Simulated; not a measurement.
Method: DFT PBE, scalar-relativistic, plane waves, PAW. Settings: cutoff 420 eV, Γ-centred meshes spaced at most about 0.3 Å⁻¹, and about 0.25 Å⁻¹ or finer for metals (2π included), Gaussian smearing. No spin polarisation.

Each guess is relaxed in cell and atoms at zero pressure, on a coarse mesh first where it starts far from rest and then on a converged one. The steps can't lower the symmetry of the start, but it can rise. Energies are static (0 K, no zero-point motion).

Two unrelaxed guesses for Ti3Al5Ni2:

A. (collinear spin from parallel moments)

```xyz
10
Lattice="2.7013 0.0000 0.0000 0.0000 2.7013 0.0000 0.0000 0.0000 19.3225" Properties=species:S:1:pos:R:3 pbc="T T T"
Ti    0.0000    0.0000    5.7968
Ti    0.0000    0.0000    9.6613
Ti    0.0000    0.0000   13.5258
Al    1.3506    1.3506    0.0000
Al    1.3506    1.3506    3.8645
Al    1.3506    1.3506    7.7290
Al    1.3506    1.3506   11.5935
Al    1.3506    1.3506   15.4580
Ni    0.0000    0.0000   17.3903
Ni    0.0000    0.0000    1.9323
```

B. (collinear spin from parallel moments)

```xyz
10
Lattice="3.0438 0.0000 0.0000 0.0000 3.0438 0.0000 0.0000 0.0000 15.2188" Properties=species:S:1:pos:R:3 pbc="T T T"
Ti    1.5219    1.5219   10.6532
Ti    1.5219    1.5219    7.6094
Ti    1.5219    1.5219    4.5656
Al    0.0000    0.0000    0.0000
Al    0.0000    0.0000   12.1750
Al    0.0000    0.0000    9.1313
Al    0.0000    0.0000    6.0875
Al    0.0000    0.0000    3.0438
Ni    1.5219    1.5219   13.6969
Ni    1.5219    1.5219    1.5219
```

Question: Do they relax into the same structure? If not, which is lower?

Answer: Yes. Both fall into one structure. A: P4/mmm at 14.1 Å³/atom → P4/mmm at 14.6 Å³/atom; B: P4/mmm at 14.1 Å³/atom → P4/mmm at 14.6 Å³/atom. Conventional cell: a = 2.854 Å, c = 17.910 Å. Ti on a site of symmetry 4mm is surrounded by 8 Al at 2.83–2.85 Å and 4 Ti at 2.85 Å; Ti on a site of symmetry 4/mmm is surrounded by 8 Al at 2.85 Å and 4 Ti at 2.85 Å; around Al on a site of symmetry 4/mmm lie 8 Ni at 2.49 Å and 6 Al at 2.85–2.94 Å; around Ni lie 8 Al at 2.49–2.50 Å and 5 Ni at 2.85–2.93 Å; 2 more sites not described.

```cif
data_structure
_symmetry_space_group_name_H-M 'P 1'
_symmetry_Int_Tables_number 1
_cell_length_a 2.8538
_cell_length_b 2.8538
_cell_length_c 17.9096
_cell_angle_alpha 90.000
_cell_angle_beta 90.000
_cell_angle_gamma 90.000
_cell_volume 145.86
loop_
_atom_site_label
_atom_site_type_symbol
_atom_site_fract_x
_atom_site_fract_y
_atom_site_fract_z
_atom_site_occupancy
Ti1 Ti 0.50000 0.50000 0.72514 1
Ti2 Ti 0.50000 0.50000 0.50000 1
Ti3 Ti 0.50000 0.50000 0.27486 1
Al1 Al 0.00000 0.00000 0.00000 1
Al2 Al 0.00000 0.00000 0.83584 1
Al3 Al 0.00000 0.00000 0.61253 1
Al4 Al 0.00000 0.00000 0.38747 1
Al5 Al 0.00000 0.00000 0.16416 1
Ni1 Ni 0.50000 0.50000 0.91816 1
Ni2 Ni 0.50000 0.50000 0.08184 1
```

Ends held by symmetry can be saddle points. This end isn't the lowest form computed: that has space group P4/mmm (No. 123) and lies 12 meV/atom below it. Some candidate types were left out of the draw beforehand, so a known form may be missing.
